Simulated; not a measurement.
# A two-dimensional sheet of TaTe₂ of the 1T type: thickness against lattice constant

How does the energy of a two-dimensional sheet of TaTe₂ of the 1T type (3 atoms in the cell) change over two coordinates at once? A grid of runs gives the map.

Computed with an electronic-structure code (DFT PBE+D3(BJ), scalar-relativistic, plane waves, PAW, unless a step's input says otherwise).

### Step 1. The starting structure

Symmetry: P-3m1, No. 164, trigonal system. Conventional cell: a = 3.618 Å, b = 3.618 Å, c = 32.000 Å, α = 90.00°, β = 90.00°, γ = 120.00°. Around Ta (site symmetry -3m) lie 6 Te at 2.79 Å. Around Te (site symmetry 3m) lie 3 Ta at 2.79 Å.

Coordinates:

```cif
data_structure
_symmetry_space_group_name_H-M 'P 1'
_symmetry_Int_Tables_number 1
_cell_length_a 3.6180
_cell_length_b 3.6180
_cell_length_c 32.0000
_cell_angle_alpha 90.000
_cell_angle_beta 90.000
_cell_angle_gamma 120.000
_cell_volume 362.75
loop_
_atom_site_label
_atom_site_type_symbol
_atom_site_fract_x
_atom_site_fract_y
_atom_site_fract_z
_atom_site_occupancy
Ta1 Ta 0.00000 0.00000 0.50000 1
Te1 Te 0.33333 0.66667 0.55797 1
Te2 Te 0.66667 0.33333 0.44203 1
```

This sheet was relaxed beforehand with the same method; its gap on the mesh is none (metal).

### Step 2. Plan of the scan

Atoms count from 1 in the order of the input.

The lattice constant and the thickness of a sheet are varied, nothing relaxed.

The axes are (1) lattice constant a of the sheet (both vectors scaled alike): 7 values from 3.437 to 3.799 Å; (2) thickness: height of Te2 above Te3, all heights scaled alike: 7 values from 3.469 to 3.951 Å.

Nothing else is relaxed. Points are written as (first, second).

Below, 8 of the grid's runs; all are launched alike.

### Step 3. Point (3.437 Å, 3.469 Å)

The sheet is isolated along c: the input cuts the Coulomb interaction between periodic copies.

The input, input.yaml:

```yaml
crystal:
  lattice:
    - [3.437, 0.0, 0.0]
    - [-1.7185, 2.9765293128, 0.0]
    - [0.0, 0.0, 32.0]
  atoms:
    - { symbol: Ta, position: [0.0, 0.0, 0.5] }
    - { symbol: Te, position: [0.3333333333, 0.6666666667, 0.554203125] }
    - { symbol: Te, position: [0.6666666667, 0.3333333333, 0.445796875] }
  periodic: [true, true, false]
basis:
  ecutwfc: 420
kpoints:
  mp_grid: { grid: [15, 15, 1] }
hamiltonian:
  xc: pbe
  dispersion: d3bj
scf:
  occupations: { method: gaussian, width: 0.1 }
output:
  forces: true
  stress: true
  eigenvalues: true
```

On the command line:

```sh
dft run input.yaml --threads 1 --pin off --max-ram 3072MiB --backend cpu --events-out ev --progress --plain --runs-dir out
```

The log of the run, shortened:

```text
Warning: RAYON_NUM_THREADS=1 ignored (pool sized by the plan → 1); use --threads N
[...]
Pseudopotentials: kind: paw
Pseudopotential: Ta, paw, valence charge 13, recommended cutoff 420 eV (normal), Ta.paw
Pseudopotential: Te, paw, valence charge 16, recommended cutoff 420 eV (normal), Te.paw
Functional definition: PBE
[...]
Crystal: 3 atoms, lattice volume = 327.371 Å³
Basis set: ecut = 420 eV, 6347 PW (Γ), exchange–correlation on 48×48×432 points (8 copies of the dense FFT grid, shifted against one another)
Bands: 27, of which v1, the nominal top of the filled ones, is band 23 counted from 1 (22 counted from 0)
Symmetry: 12 space group operations
Space group: P-3m1 (ITA 164), of the structure as read, at distance tolerance 6.9e-5 Å
k-points: 27 of 225
[...]
SCF iter   1: F=—  HF=-23893.449421 eV  |F-HF|=—  |Δ(HF+E_count)|=         —  Δρ=1.71e-3  dr2=1.35e-2  ethr=1.77e-3  ⟨swp⟩=13.9  Hψ=5294  notcnv=0
[...]
SCF iter   6: F=-23893.450190 eV  HF=-23893.450190 eV  |F-HF|=3.13e-7  |Δ(HF+E_count)|=   1.36e-6  Δρ=3.85e-6  dr2=3.01e-8  ethr=2.22e-10  ⟨swp⟩=17.0  Hψ=5246  notcnv=0
[...]
SCF converged after 6 iterations
Free energy (F): -23893.450190 eV
[...]
E sigma→0 (E₀):  -23893.446345 eV
Entropy (-TS):   -0.007691 eV (-2.564 meV/atom)
Fermi energy:    -4.431603 eV
[...]
--- Forces (eV/Å), atoms counted from 1 ---
  atom   1  Ta     0.00000000    -0.00000000     0.00000000
  atom   2  Te     0.00000000    -0.00000000     3.12840002
  atom   3  Te    -0.00000000     0.00000000    -3.12840002
[...]
--- 2D stress c σ (N/m, compression-positive) ---
       13.196244       0.000000       0.000000
        0.000000      13.196244       0.000000
        0.000000       0.000000       0.000000
  P = ½ c Tr σ = 13.1962 N/m
--- Band table (eV; the first three rows and the last of 27) ---
[...]
```

Wall time 11 s (1 thread of Arm Neoverse V2, shared host); peak memory 0.56 GiB.

Read from this run: work function 4.43 eV.

### Step 4. Grid point (3.437 Å, 3.790 Å)

input.yaml, as its differences from that of step 3:

```diff
@@ -7,4 +7,4 @@
     - { symbol: Ta, position: [0.0, 0.0, 0.5] }
-    - { symbol: Te, position: [0.3333333333, 0.6666666667, 0.554203125] }
-    - { symbol: Te, position: [0.6666666667, 0.3333333333, 0.445796875] }
+    - { symbol: Te, position: [0.3333333333, 0.6666666667, 0.55921875] }
+    - { symbol: Te, position: [0.6666666667, 0.3333333333, 0.44078125] }
   periodic: [true, true, false]
```

On the command line:

```sh
dft run input.yaml --threads 1 --pin off --max-ram 3072MiB --backend cpu --events-out ev --progress --plain --runs-dir out
```

The log of the run, shortened:

```text
[...]
SCF converged after 7 iterations
Free energy (F): -23894.022904 eV
[...]
E sigma→0 (E₀):  -23894.018091 eV
Entropy (-TS):   -0.009626 eV (-3.209 meV/atom)
Fermi energy:    -4.343481 eV
[...]
--- Forces (eV/Å), atoms counted from 1 ---
  atom   1  Ta     0.00000000     0.00000000     0.00000000
  atom   2  Te     0.00000000    -0.00000000     0.59175849
  atom   3  Te    -0.00000000     0.00000000    -0.59175849
[...]
--- 2D stress c σ (N/m, compression-positive) ---
        6.303848      -0.000000       0.000000
        0.000000       6.303848       0.000000
        0.000000       0.000000       0.000000
  P = ½ c Tr σ = 6.3038 N/m
--- Band table (eV; the first three rows and the last of 27) ---
[...]
```

Wall time 11 s (1 thread of Arm Neoverse V2, shared host); peak memory 0.56 GiB.

This gives work function 4.34 eV.

### Step 5. The run at (3.678 Å, 3.630 Å)

The input, input.yaml:

```yaml
crystal:
  lattice:
    - [3.678, 0.0, 0.0]
    - [-1.839, 3.1852414351, 0.0]
    - [0.0, 0.0, 32.0]
  atoms:
    - { symbol: Ta, position: [0.0, 0.0, 0.5] }
    - { symbol: Te, position: [0.3333333333, 0.6666666667, 0.55671875] }
    - { symbol: Te, position: [0.6666666667, 0.3333333333, 0.44328125] }
  periodic: [true, true, false]
basis:
  ecutwfc: 420
kpoints:
  mp_grid: { grid: [15, 15, 1] }
hamiltonian:
  xc: pbe
  dispersion: d3bj
scf:
  occupations: { method: gaussian, width: 0.1 }
output:
  forces: true
  stress: true
  eigenvalues: true
```

On the command line:

```sh
dft run input.yaml --threads 1 --pin off --max-ram 3072MiB --backend cpu --events-out ev --progress --plain --runs-dir out
```

The log of the run, shortened:

```text
[...]
SCF converged after 7 iterations
Free energy (F): -23894.187104 eV
[...]
E sigma→0 (E₀):  -23894.180194 eV
Entropy (-TS):   -0.013820 eV (-4.607 meV/atom)
Fermi energy:    -4.372608 eV
[...]
--- Forces (eV/Å), atoms counted from 1 ---
  atom   1  Ta     0.00000000     0.00000000     0.00000000
  atom   2  Te     0.00000000    -0.00000000     0.11611437
  atom   3  Te    -0.00000000     0.00000000    -0.11611437
[...]
--- 2D stress c σ (N/m, compression-positive) ---
       -0.680526       0.000000       0.000000
        0.000000      -0.680526       0.000000
        0.000000       0.000000       0.000000
  P = ½ c Tr σ = -0.6805 N/m
--- Band table (eV; the first three rows and the last of 27) ---
[...]
```

Run time: 14 s. Hardware: 1 thread of Arm Neoverse V2, shared host; peak memory 0.61 GiB.

This gives work function 4.37 eV.

### Step 6. Grid point (3.678 Å, 3.790 Å)

input.yaml, as its differences from that of step 5:

```diff
@@ -7,4 +7,4 @@
     - { symbol: Ta, position: [0.0, 0.0, 0.5] }
-    - { symbol: Te, position: [0.3333333333, 0.6666666667, 0.55671875] }
-    - { symbol: Te, position: [0.6666666667, 0.3333333333, 0.44328125] }
+    - { symbol: Te, position: [0.3333333333, 0.6666666667, 0.55921875] }
+    - { symbol: Te, position: [0.6666666667, 0.3333333333, 0.44078125] }
   periodic: [true, true, false]
```

On the command line:

```sh
dft run input.yaml --threads 1 --pin off --max-ram 3072MiB --backend cpu --events-out ev --progress --plain --runs-dir out
```

The log of the run, shortened:

```text
[...]
SCF converged after 6 iterations
Free energy (F): -23894.136270 eV
[...]
E sigma→0 (E₀):  -23894.129959 eV
Entropy (-TS):   -0.012622 eV (-4.207 meV/atom)
Fermi energy:    -4.371194 eV
[...]
--- Forces (eV/Å), atoms counted from 1 ---
  atom   1  Ta     0.00000000     0.00000000     0.00000000
  atom   2  Te    -0.00000000    -0.00000000    -0.72755396
  atom   3  Te     0.00000000     0.00000000     0.72755396
[...]
--- 2D stress c σ (N/m, compression-positive) ---
       -2.761520      -0.000000       0.000000
        0.000000      -2.761520       0.000000
        0.000000       0.000000       0.000000
  P = ½ c Tr σ = -2.7615 N/m
--- Band table (eV; the first three rows and the last of 27) ---
[...]
```

It took 13 s on 1 thread of Arm Neoverse V2, shared host; peak memory 0.61 GiB.

This gives work function 4.37 eV.

### Step 7. The run at (3.799 Å, 3.790 Å)

input.yaml, as its differences from that of step 6:

```diff
@@ -2,4 +2,4 @@
   lattice:
-    - [3.678, 0.0, 0.0]
-    - [-1.839, 3.1852414351, 0.0]
+    - [3.799, 0.0, 0.0]
+    - [-1.8995, 3.290030509, 0.0]
     - [0.0, 0.0, 32.0]
```

On the command line:

```sh
dft run input.yaml --threads 1 --pin off --max-ram 3072MiB --backend cpu --events-out ev --progress --plain --runs-dir out
```

The log of the run, shortened:

```text
Warning: RAYON_NUM_THREADS=1 ignored (pool sized by the plan → 1); use --threads N
[...]
[... 4 set-up lines as earlier in the session ...]
[...]
Crystal: 3 atoms, lattice volume = 399.962 Å³
Basis set: ecut = 420 eV, 7811 PW (Γ), exchange–correlation on 54×54×432 points (8 copies of the dense FFT grid, shifted against one another)
Bands: 27, of which v1, the nominal top of the filled ones, is band 23 counted from 1 (22 counted from 0)
[... 1 set-up line as earlier in the session ...]
Space group: P-3m1 (ITA 164), of the structure as read, at distance tolerance 7.4e-5 Å
k-points: 27 of 225
[...]
SCF iter   1: F=—  HF=-23893.929779 eV  |F-HF|=—  |Δ(HF+E_count)|=         —  Δρ=1.05e-3  dr2=5.82e-3  ethr=1.77e-3  ⟨swp⟩=12.6  Hψ=4662  notcnv=0
[...]
SCF iter   7: F=-23893.933142 eV  HF=-23893.933142 eV  |F-HF|=1.81e-8  |Δ(HF+E_count)|=   1.65e-7  Δρ=1.02e-6  dr2=8.31e-9  ethr=2.22e-10  ⟨swp⟩=11.3  Hψ=3608  notcnv=0
[...]
SCF converged after 7 iterations
Free energy (F): -23893.933142 eV
[...]
E sigma→0 (E₀):  -23893.925329 eV
Entropy (-TS):   -0.015627 eV (-5.209 meV/atom)
Fermi energy:    -4.386901 eV
[...]
--- Forces (eV/Å), atoms counted from 1 ---
  atom   1  Ta     0.00000000     0.00000000     0.00000000
  atom   2  Te    -0.00000000    -0.00000000    -1.23337000
  atom   3  Te     0.00000000     0.00000000     1.23337000
[...]
--- 2D stress c σ (N/m, compression-positive) ---
       -5.394587       0.000000       0.000000
        0.000000      -5.394587       0.000000
        0.000000       0.000000       0.000000
  P = ½ c Tr σ = -5.3946 N/m
--- Band table (eV; the first three rows and the last of 27) ---
[...]
```

It took 14 s on 1 thread of Arm Neoverse V2, shared host; peak memory 0.64 GiB.

Read from this run: work function 4.39 eV.

### Step 8. The run at (3.437 Å, 3.871 Å)

The input, input.yaml:

```yaml
crystal:
  lattice:
    - [3.437, 0.0, 0.0]
    - [-1.7185, 2.9765293128, 0.0]
    - [0.0, 0.0, 32.0]
  atoms:
    - { symbol: Ta, position: [0.0, 0.0, 0.5] }
    - { symbol: Te, position: [0.3333333333, 0.6666666667, 0.560484375] }
    - { symbol: Te, position: [0.6666666667, 0.3333333333, 0.439515625] }
  periodic: [true, true, false]
basis:
  ecutwfc: 420
kpoints:
  mp_grid: { grid: [15, 15, 1] }
hamiltonian:
  xc: pbe
  dispersion: d3bj
scf:
  occupations: { method: gaussian, width: 0.1 }
output:
  forces: true
  stress: true
  eigenvalues: true
```

On the command line:

```sh
dft run input.yaml --threads 1 --pin off --max-ram 3072MiB --backend cpu --events-out ev --progress --plain --runs-dir out
```

The log of the run, shortened:

```text
Warning: RAYON_NUM_THREADS=1 ignored (pool sized by the plan → 1); use --threads N
[...]
[... 4 set-up lines as earlier in the session ...]
[...]
Crystal: 3 atoms, lattice volume = 327.371 Å³
Basis set: ecut = 420 eV, 6347 PW (Γ), exchange–correlation on 48×48×432 points (8 copies of the dense FFT grid, shifted against one another)
Bands: 27, of which v1, the nominal top of the filled ones, is band 23 counted from 1 (22 counted from 0)
[... 2 set-up lines as earlier in the session ...]
k-points: 27 of 225
[...]
SCF iter   1: F=—  HF=-23894.056437 eV  |F-HF|=—  |Δ(HF+E_count)|=         —  Δρ=2.88e-3  dr2=8.50e-2  ethr=1.77e-3  ⟨swp⟩=13.2  Hψ=4988  notcnv=0
[...]
SCF iter   7: F=-23894.050456 eV  HF=-23894.050456 eV  |F-HF|=1.75e-8  |Δ(HF+E_count)|=   1.94e-7  Δρ=1.49e-6  dr2=5.39e-9  ethr=2.22e-10  ⟨swp⟩=15.6  Hψ=5260  notcnv=0
[...]
SCF converged after 7 iterations
Free energy (F): -23894.050456 eV
[...]
E sigma→0 (E₀):  -23894.045388 eV
Entropy (-TS):   -0.010136 eV (-3.379 meV/atom)
Fermi energy:    -4.309883 eV
[...]
--- Forces (eV/Å), atoms counted from 1 ---
  atom   1  Ta    -0.00000000     0.00000000     0.00000000
  atom   2  Te     0.00000000    -0.00000000     0.09632628
  atom   3  Te    -0.00000000     0.00000000    -0.09632628
[...]
--- 2D stress c σ (N/m, compression-positive) ---
        4.896557       0.000000       0.000000
        0.000000       4.896557       0.000000
        0.000000       0.000000       0.000000
  P = ½ c Tr σ = 4.8966 N/m
--- Band table (eV; the first three rows and the last of 27) ---
[...]
```

Wall time 11 s (1 thread of Arm Neoverse V2, shared host); peak memory 0.56 GiB.

This gives work function 4.31 eV.

### Step 9. Grid point (3.739 Å, 3.951 Å)

The input, input.yaml:

```yaml
crystal:
  lattice:
    - [3.739, 0.0, 0.0]
    - [-1.8695, 3.2380689847, 0.0]
    - [0.0, 0.0, 32.0]
  atoms:
    - { symbol: Ta, position: [0.0, 0.0, 0.5] }
    - { symbol: Te, position: [0.3333333333, 0.6666666667, 0.561734375] }
    - { symbol: Te, position: [0.6666666667, 0.3333333333, 0.438265625] }
  periodic: [true, true, false]
basis:
  ecutwfc: 420
kpoints:
  mp_grid: { grid: [15, 15, 1] }
hamiltonian:
  xc: pbe
  dispersion: d3bj
scf:
  occupations: { method: gaussian, width: 0.1 }
output:
  forces: true
  stress: true
  eigenvalues: true
```

On the command line:

```sh
dft run input.yaml --threads 1 --pin off --max-ram 3072MiB --backend cpu --events-out ev --progress --plain --runs-dir out
```

The log of the run, shortened:

```text
[...]
SCF converged after 6 iterations
Free energy (F): -23893.835360 eV
[...]
E sigma→0 (E₀):  -23893.829139 eV
Entropy (-TS):   -0.012440 eV (-4.147 meV/atom)
Fermi energy:    -4.386016 eV
[...]
--- Forces (eV/Å), atoms counted from 1 ---
  atom   1  Ta    -0.00000000     0.00000000     0.00000000
  atom   2  Te    -0.00000000    -0.00000000    -1.65894197
  atom   3  Te     0.00000000     0.00000000     1.65894197
[...]
--- 2D stress c σ (N/m, compression-positive) ---
       -5.677220       0.000000       0.000000
        0.000000      -5.677220       0.000000
        0.000000       0.000000       0.000000
  P = ½ c Tr σ = -5.6772 N/m
--- Band table (eV; the first three rows and the last of 27) ---
[...]
```

It took 13 s on 1 thread of Arm Neoverse V2, shared host; peak memory 0.62 GiB.

Read from this run: work function 4.39 eV.

### Step 10. The run at (3.799 Å, 3.871 Å)

The input, input.yaml:

```yaml
crystal:
  lattice:
    - [3.799, 0.0, 0.0]
    - [-1.8995, 3.290030509, 0.0]
    - [0.0, 0.0, 32.0]
  atoms:
    - { symbol: Ta, position: [0.0, 0.0, 0.5] }
    - { symbol: Te, position: [0.3333333333, 0.6666666667, 0.560484375] }
    - { symbol: Te, position: [0.6666666667, 0.3333333333, 0.439515625] }
  periodic: [true, true, false]
basis:
  ecutwfc: 420
kpoints:
  mp_grid: { grid: [15, 15, 1] }
hamiltonian:
  xc: pbe
  dispersion: d3bj
scf:
  occupations: { method: gaussian, width: 0.1 }
output:
  forces: true
  stress: true
  eigenvalues: true
```

On the command line:

```sh
dft run input.yaml --threads 1 --pin off --max-ram 3072MiB --backend cpu --events-out ev --progress --plain --runs-dir out
```

The log of the run, shortened:

```text
Warning: RAYON_NUM_THREADS=1 ignored (pool sized by the plan → 1); use --threads N
[...]
[... 4 set-up lines as earlier in the session ...]
[...]
Crystal: 3 atoms, lattice volume = 399.962 Å³
Basis set: ecut = 420 eV, 7811 PW (Γ), exchange–correlation on 54×54×432 points (8 copies of the dense FFT grid, shifted against one another)
Bands: 27, of which v1, the nominal top of the filled ones, is band 23 counted from 1 (22 counted from 0)
[... 2 set-up lines as earlier in the session ...]
k-points: 27 of 225
[...]
SCF iter   1: F=—  HF=-23893.817308 eV  |F-HF|=—  |Δ(HF+E_count)|=         —  Δρ=1.17e-3  dr2=1.30e-2  ethr=1.77e-3  ⟨swp⟩=12.4  Hψ=4603  notcnv=0
[...]
SCF iter   6: F=-23893.819856 eV  HF=-23893.819856 eV  |F-HF|=1.01e-7  |Δ(HF+E_count)|=   1.19e-6  Δρ=3.49e-6  dr2=7.83e-8  ethr=2.22e-10  ⟨swp⟩=13.8  Hψ=4714  notcnv=0
[...]
SCF converged after 6 iterations
Free energy (F): -23893.819856 eV
[...]
E sigma→0 (E₀):  -23893.811916 eV
Entropy (-TS):   -0.015879 eV (-5.293 meV/atom)
Fermi energy:    -4.389711 eV
[...]
--- Forces (eV/Å), atoms counted from 1 ---
  atom   1  Ta     0.00000000    -0.00000000     0.00000000
  atom   2  Te    -0.00000000    -0.00000000    -1.55771571
  atom   3  Te     0.00000000     0.00000000     1.55771571
[...]
--- 2D stress c σ (N/m, compression-positive) ---
       -6.084188       0.000000       0.000000
        0.000000      -6.084188       0.000000
        0.000000       0.000000       0.000000
  P = ½ c Tr σ = -6.0842 N/m
--- Band table (eV; the first three rows and the last of 27) ---
[...]
```

It took 14 s on 1 thread of Arm Neoverse V2, shared host; peak memory 0.64 GiB.

This gives work function 4.39 eV.

### Step 11. Energy over the grid

49 points were computed. Energies in meV/atom, from the lowest computed point:

| thickness: height of Te2 above Te3, all heights scaled alike (Å) ↓, lattice constant a of the sheet (both vectors scaled alike) (Å) → | 3.437 | 3.497 | 3.558 | 3.618 | 3.678 | 3.739 | 3.799 |
| --- | --- | --- | --- | --- | --- | --- | --- |
| 3.951 | 53 | 36 | 36 | 52 | 80 | 122 | 172 |
| 3.871 | 50 | 24 | 15 | 24 | 46 | 81 | 127 |
| 3.790 | 59 | 23 | 5 | 6 | 21 | 50 | 89 |
| 3.710 | 82 | 35 | 8 | 0 | 7 | 28 | 61 |
| 3.630 | 120 | 62 | 24 | 6 | 4 | 17 | 43 |
| 3.549 | 176 | 105 | 55 | 26 | 14 | 18 | 35 |
| 3.469 | 250 | 164 | 101 | 60 | 37 | 31 | 40 |

Geometry at the lowest point:

```xyz
3
Lattice="3.618 0.000 0.000 -1.809 3.133 0.000 0.000 0.000 32.000" Properties=species:S:1:pos:R:3 pbc="T T T"
Ta    0.000    0.000   16.000
Te    0.000    2.089   17.855
Te    1.809    1.044   14.145
```

On the same grid, work function of the top face (eV):

| thickness: height of Te2 above Te3, all heights scaled alike (Å) ↓, lattice constant a of the sheet (both vectors scaled alike) (Å) → | 3.437 | 3.497 | 3.558 | 3.618 | 3.678 | 3.739 | 3.799 |
| --- | --- | --- | --- | --- | --- | --- | --- |
| 3.951 | 4.282 | 4.326 | 4.357 | 4.375 | 4.381 | 4.386 | 4.396 |
| 3.871 | 4.310 | 4.347 | 4.367 | 4.373 | 4.374 | 4.379 | 4.390 |
| 3.790 | 4.343 | 4.367 | 4.372 | 4.371 | 4.371 | 4.376 | 4.387 |
| 3.710 | 4.375 | 4.380 | 4.375 | 4.372 | 4.371 | 4.375 | 4.387 |
| 3.630 | 4.395 | 4.389 | 4.383 | 4.377 | 4.373 | 4.377 | 4.389 |
| 3.549 | 4.410 | 4.402 | 4.392 | 4.380 | 4.375 | 4.380 | 4.396 |
| 3.469 | 4.432 | 4.419 | 4.399 | 4.383 | 4.378 | 4.386 | 4.407 |

### Step 12. Outcome

```
                              quantity                                                                                  value
                          lowest point                                                                     (3.618 Å, 3.710 Å)
                highest computed point                                      (3.437 Å, 3.469 Å), 250 meV/atom above the lowest
lowest point against the relaxed sheet                                                                              -0.000 eV
    work function of the top face (eV)  4.282 at (3.437 Å, 3.951 Å) to 4.432 at (3.437 Å, 3.469 Å); 4.372 at the lowest point
                   time for all points                                                        11 min on 1 thread, shared host
```

The lowest computed point is at (3.618 Å, 3.710 Å). No other kind of well shows on this grid. The highest computed point, (3.437 Å, 3.469 Å), lies 250 meV/atom above the lowest. Round the minimum the valley is strongly tilted: raising the first coordinate shifts the best value of the second coordinate downwards (coupling k₁₂/√(k₁₁k₂₂) about 0.7). These runs have no spin-orbit coupling; with Ta, Te it would split and shift bands.
